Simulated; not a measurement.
**Calculated with an electronic-structure code: HgSbF6, single run**

The input file (plane waves):

```yaml
crystal:
  lattice:
    - [0.03413126, 6.02283503, 0.0862183]
    - [6.11671455, 0.03413126, -0.01447844]
    - [3.08646814, 2.96270847, -4.67917146]
  atoms:
    - { symbol: Hg, position: [0.99631, 0.000824, 0.002351] }
    - { symbol: Sb, position: [0.497772, 0.492546, 0.00633] }
    - { symbol: F, position: [0.238251, 0.249737, 0.000435] }
    - { symbol: F, position: [0.247685, 0.751537, 0.999726] }
    - { symbol: F, position: [0.765209, 0.766286, 0.998604] }
    - { symbol: F, position: [0.759865, 0.249019, 0.993265] }
    - { symbol: F, position: [0.217566, 0.217783, 0.566618] }
    - { symbol: F, position: [0.794396, 0.78453, 0.431615] }
kpoints:
  mp_grid: { grid: [4, 4, 4], shift: [0.5, 0.5, 0.5] }
magnetization:
  spin_polarized: false
scf:
  occupations: { method: fermi_dirac, width: 0.0681 }
hamiltonian:
  pseudopotentials: { kind: paw }
  xc: r2scan
basis:
  ecutwfc: "51.4 Ry"
output:
  forces: true
  stress: true
  eigenvalues: true
  write_density: true
  write_potential: true
  elf: true
  volumetric_format: npy
```

The command:

```bash
dft run input.yaml --threads 1 --pin off --max-ram 2560MiB --backend cpu --events-out ev --progress --plain --runs-dir out
```

Origin of the cell: a known structure type with other elements, at an estimated volume, so it need not be a known compound.

Output (shortened):

```
Pseudopotentials: kind: paw
Pseudopotential: Hg, paw, valence charge 20, recommended cutoff 500 eV (meta_gga), Hg.paw
Pseudopotential: Sb, paw, valence charge 15, recommended cutoff 500 eV (meta_gga), Sb.paw
Pseudopotential: F, paw, valence charge 7, recommended cutoff 500 eV (meta_gga), F.paw
Functional definition: r2SCAN
  exchange = r2scan_x(k0 = k0, k1 = k1, a1 = a1)
  correlation = r2scan_c
Crystal: 8 atoms, lattice volume = 173.661 Å³
Basis set: ecut = 699.332627 eV, 7285 PW (Γ), exchange–correlation on 216×216×240 points (64 copies of the dense FFT grid, shifted against one another)
Bands: 47, of which v1, the nominal top of the filled ones, is band 39 counted from 1 (38 counted from 0)
Symmetry: 1 space group operations
[… 11 lines left out …]
Initial density: superposition of atomic densities (neutral atoms: chi_scale 0, normalization atom), corrected by the library's trained network
Functional: x = r2scan, c = r2scan; τ floored in thin density (d = 2e-4 eV/Å³)
SCF iter   1: F=—  HF=-25180.893485 eV  Δρ=1.17e-2  dr2=2.27e-1  dr2_τ=2.41e-1  defer=35
SCF iter   2: F=—  HF=-25180.967599 eV  Δρ=5.25e-3  dr2=3.39e-2  dr2_τ=4.65e-3  defer=92
SCF iter   3: F=—  HF=-25180.963267 eV  Δρ=1.62e-3  dr2=3.38e-3  dr2_τ=2.50e-4  defer=92
SCF iter   4: F=—  HF=-25180.963174 eV  Δρ=4.44e-4  dr2=2.72e-4  dr2_τ=2.12e-5  defer=92
SCF iter   5: F=—  HF=-25180.963179 eV  Δρ=1.73e-4  dr2=4.30e-5  dr2_τ=3.67e-6  defer=92
SCF iter   6: F=—  HF=-25180.963089 eV  Δρ=8.74e-5  dr2=1.21e-5  dr2_τ=7.57e-7  defer=92
SCF iter   7: F=—  HF=-25180.963085 eV  Δρ=2.61e-5  dr2=1.16e-6  dr2_τ=6.61e-8  defer=92
SCF iter   8: F=-25180.963085 eV  HF=-25180.963085 eV  Δρ=7.44e-6  dr2=8.99e-8  dr2_τ=5.95e-9
WARN: The input density's exchange-correlation potential varies sharply where the density is thin. Do not read a vacuum level from v_tot or v_xc, or from such a field of the output density. O […]
SCF 1 converged in 8 iterations: F = -25180.963085 eV  dr2 = 8.99e-8
SCF converged after 8 iterations
Free energy (F): -25180.963085 eV
Harris-Foulkes:  -25180.963085 eV  (|F-HF|=4.64e-8)
Internal energy: -25180.937389 eV  (E = F + TS)
E sigma→0 (E₀):  -25180.950237 eV
Entropy (-TS):   -0.025696 eV (-3.212 meV/atom)
Fermi energy:    0.806497 eV
--- Per-component energies (eV) ---
  E_band       = -1319.057752
  E_kinetic    = 2045.837931
  E_local      = -11531.268257  (includes V_loc(G=0)·N_el)
  E_nonlocal   = 874.909004
  E_hartree    = 4832.952910
  E_xc         = -804.005157
  E_vxc        = -1080.013361  (∫ρ·V_xc dr)
  E_paw        = -15785.942721  (= ΣΔE_a)
  E_vpaw       = -1372.485912  (= ΣTr[D̂ρ^β])
  E_aug_tail   = 0.001004  (compensation charges beyond the density's cutoff)
  E_vtau       = 78.039205  (kinetic-family band-sum trace: ∫τ·v_τ [+ j·A + Jᵃ·Aᵃ] dr)
  E_ewald      = -4813.590863
  E_core_change = 0.168760  (= ΣΔE_core)
  E_smearing   = -0.025696  (= −TS)
  Σ components = -25180.963085   (vs F -25180.963085, Δ=0.00e0)
--- Forces (eV/Å), atoms counted from 1 ---
  atom   1  Hg    -0.017384     1.199387     0.360899
  atom   2  Sb     0.316385    -0.244588    -0.074489
  atom   3  F      1.894974     1.997543     0.016305
  atom   4  F     -1.787259     1.767630     0.029680
  atom   5  F     -2.586384    -2.487026    -0.055702
  atom   6  F      2.201886    -2.217559    -0.073948
  atom   7  F     -0.027020     0.047932     2.454126
  atom   8  F      0.005070    -0.063271    -2.656401
  max |Σ_I F_I| component: 4.69e-4 eV/Å
--- Stress (GPa, compression-positive) ---
        1.119058      -0.577394       0.081759
       -0.577393       0.864819      -0.414371
        0.081759      -0.414371      -3.771135
  P = ⅓ Tr σ = -0.5958 GPa (-5.958 kbar)
```

Caveats: no moments, though an odd count or open d shells may carry them; no spin-orbit coupling, though heavy elements are present; the exchange-correlation potential is rough where the density is thin; the k mesh is coarse if the cell is a metal.

Time: 110 s on 1 thread of Arm Neoverse V2, with other jobs on the host, peak memory 1.3 GiB, from the program's own first density.
